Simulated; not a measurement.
Crystal: CuO.

```
Cu O
1.0
     3.17550    0.00000    0.00000
     0.00000    3.17550    0.00000
     0.00000    0.00000    4.64953
Cu O
2 2
Direct
  0.00000 0.00000 0.00000
  0.50000 0.50000 0.00000
  0.50000 0.00000 0.26700
  0.00000 0.50000 0.73300
```

The cell was built by a generator and needn't be a form met in nature.

| Item | Value |
| --- | --- |
| Program | unnamed code |
| Task | relaxation of cell and atoms |
| Functional | PBEsol |
| Potentials or basis | all-electron LAPW, scalar-relativistic |
| Basis error allowed | 0.002 eV/atom |
| k mesh | 6 × 6 × 5 |
| Occupations | fermi-dirac, width 0.05 eV |
| Spin | no spin polarisation |

At the start: volume 11.72 Å³/atom.

**Question.** How do energy, volume and symmetry change on relaxing?

**Answer.** Over 17 steps the energy falls by 675.7 meV/atom and the volume is 12.17 Å³/atom (+3.8 %); space group P4/mmm (No. 123, to 0.05 Å).

Step by step:
```
step  energy change (eV)  largest force (eV/Å)  volume (Å³)
   1              0.0000                1.3182        46.88
   2             -0.6000                1.1502        47.92
   3             -1.1507                1.0261        49.55
   4             -1.5460                0.7257        50.76
   5             -1.7745                0.7724        50.04
   6             -2.0883                0.9414        48.74
   7             -2.4262                0.9584        47.39
   8             -2.6286                0.3960        46.10
   9             -2.6689                0.1425        49.75
  10             -2.6919                0.0111        50.23
  11             -2.6998                0.0291        49.55
  12             -2.7019                0.0108        49.07
  13             -2.7024                0.0052        48.57
  14             -2.7026                0.0034        48.60
  15             -2.7027                0.0013        48.69
  16             -2.7027                0.0003        48.68
  17             -2.7027                0.0002        48.68
```

Final structure:
```yaml
crystal:
  lattice:
    - [3.83715, 0.00000, 0.00000]
    - [0.00000, 3.83715, 0.00000]
    - [0.00000, 0.00000, 3.30640]
  atoms:
    - { symbol: Cu, position: [0.00000, 0.00000, 0.00000] }
    - { symbol: Cu, position: [0.50000, 0.50000, 0.00000] }
    - { symbol: O, position: [0.50000, 0.00000, 0.00109] }
    - { symbol: O, position: [0.00000, 0.50000, 0.99891] }
```

Caveat: the k mesh is thin for a metal, which can move the energy by tens of meV per atom; the run has no spin polarisation.

The PBEsol cell relaxation behind this (4 atoms in its input) took 3.4 min of wall time on 2 threads of Arm Neoverse V1, with a peak memory of 0.47 GiB. Command: `dft run input.yaml --threads 2 --pin off --max-ram 6144MiB --backend cpu --events-out ev --progress --plain --runs-dir out`. The host was shared, so the time is rough. The program was a development build.
